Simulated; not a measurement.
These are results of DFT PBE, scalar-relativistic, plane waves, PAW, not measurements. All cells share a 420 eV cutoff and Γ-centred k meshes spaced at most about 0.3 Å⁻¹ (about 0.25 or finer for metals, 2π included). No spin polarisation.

Temperature and zero-point effects are left out.

Two relaxed structures of LuSb₅:

A.

```
CELL_PARAMETERS angstrom
6.03922 0.00000 0.00000
-3.01961 5.23012 0.00000
0.00000 0.00000 5.72100
ATOMIC_POSITIONS crystal
Lu 0.00000 0.00000 0.00000
Sb 0.33333 0.66667 0.00000
Sb 0.66667 0.33333 0.00000
Sb 0.50000 0.00000 0.50000
Sb 0.50000 0.50000 0.50000
Sb 0.00000 0.50000 0.50000
```

B.

```
CELL_PARAMETERS angstrom
5.56204 0.00000 0.00000
-2.78102 4.81687 0.00000
0.00000 0.00000 6.17090
ATOMIC_POSITIONS crystal
Lu 0.00000 0.00000 0.50000
Sb 0.66667 0.33333 0.73792
Sb 0.00000 0.00000 0.00000
Sb 0.66667 0.33333 0.26208
Sb 0.33333 0.66667 0.26208
Sb 0.33333 0.66667 0.73792
```

**Question.** Which form is favoured at zero pressure, and by what margin per atom?

**Answer.** B is lower, by 271 meV/atom. A has the CaCu5 type, space group P6/mmm (No. 191), 30.1 Å³/atom and no gap on its mesh; B has space group P6/mmm (No. 191), 27.6 Å³/atom and no gap. Counting Sb atoms around Lu (those within 1.25 times the shortest such distance or 1.15 times the sum of covalent radii, 1.27 where that leaves under three; a plus sign parts nearer from farther groups), A has Lu 6+12 and B has Lu 2+12. A holds Sb–Sb nets (shortest 3.02 Å); B holds Sb–Sb pairs (shortest 2.94 Å). The denser one is the lower, and pressure would at first widen the difference. In A, around Lu lie 6 Sb at 3.49 Å and 12 Sb at 4.16 Å; Sb on a site of symmetry -6m2 is surrounded by 9 Sb at 3.35–3.49 Å and 3 Lu at 3.49 Å; around Sb on a site of symmetry mmm lie 4 Sb at 3.02 Å and 4 Sb at 3.35 Å. In B, Lu is surrounded by 2 Sb at 3.09 Å and 12 Sb at 3.53 Å; around Sb on a site of symmetry 3m lie 1 Sb at 2.94 Å, 4 Sb at 3.21–3.23 Å, 3 Lu at 3.53 Å and 3 Sb at 3.60 Å; around Sb on a site of symmetry 6/mmm lie 2 Lu at 3.09 Å and 12 Sb at 3.60 Å. Both come from invented guesses.

These runs have no spin–orbit coupling, which can matter for Sb. Cells relaxed within their symmetry can be saddle points.
